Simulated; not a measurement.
**What DFT gives for TiNCl**

```xyz
6
Lattice="4.0150 -0.0619 -0.0129 -0.0512 3.2890 0.0340 -0.0255 0.0814 7.6394" Properties=species:S:1:pos:R:3 pbc="T T T"
Cl   -0.0321    3.2916    2.4001
Cl    1.9161    1.7776    5.3370
N    -0.0289    3.3052    7.2377
N     2.0849    1.6176    0.3015
Ti    0.0377    1.7799    0.7186
Ti    1.9925    0.2305    6.6856
```

Method: LDA, with U_eff = 6.73 eV on Ti d, V = 1.12 eV between Ti d and N p within 2.194 Å (all-electron-ortho-atomic projectors), collinear spin; PAW, plane waves to 420 eV, 5×6×3 (shifted by 0, 0, 0.5 steps) mesh, fermi-dirac occupations (width 0.1 eV), atoms fixed.

The state carries no moments; the state need not be the lowest.

What does the stress say?

The pressure is 9.8 GPa (compression positive), so with the atoms held at these fractions the cell would first expand; the forces are large, so a full relaxation may end otherwise. The principal stresses -8.6, 13.0, 25.1 GPa differ, so its shape would change too.

What do density and ELF say about some of the short contacts?

N–Ti at 1.83 Å: least valence density 1.12 e/Å³ and ELF 0.45 there. Cl–Ti at 2.05 Å: least valence density 0.89 e/Å³ and ELF 0.35 there. These are pseudo-fields; inside the PAW spheres they differ from the all-electron ones.

What is the band gap?

The gap on the k mesh is 2.53 eV; the mesh may miss the band edges, so the true gap of this level can be smaller.

Which orbitals make up the band edges?

Within 0.7 eV of the edges, the states project mainly on N p (63 %), Cl p (19 %) and Ti d (14 %) below the gap and on Ti d (88 %) above it.

Origin: a strained cell with displaced atoms, so it need not be a known compound. Caveats: the input typed no starting moments; an odd or shifted mesh can miss the band edges, so this level's true gap may be smaller; atoms or cell far from equilibrium.

Run time: the run behind this (6 atoms in its input) took 58 s of wall time on one thread of AMD EPYC 7R43 (Zen 3), with a peak memory of 0.58 GiB. Command: `dft run input.yaml --threads 1 --pin off --max-ram 2560MiB --backend cpu --events-out ev --progress --plain --runs-dir out`. The host was shared with other jobs. The program was a development build.
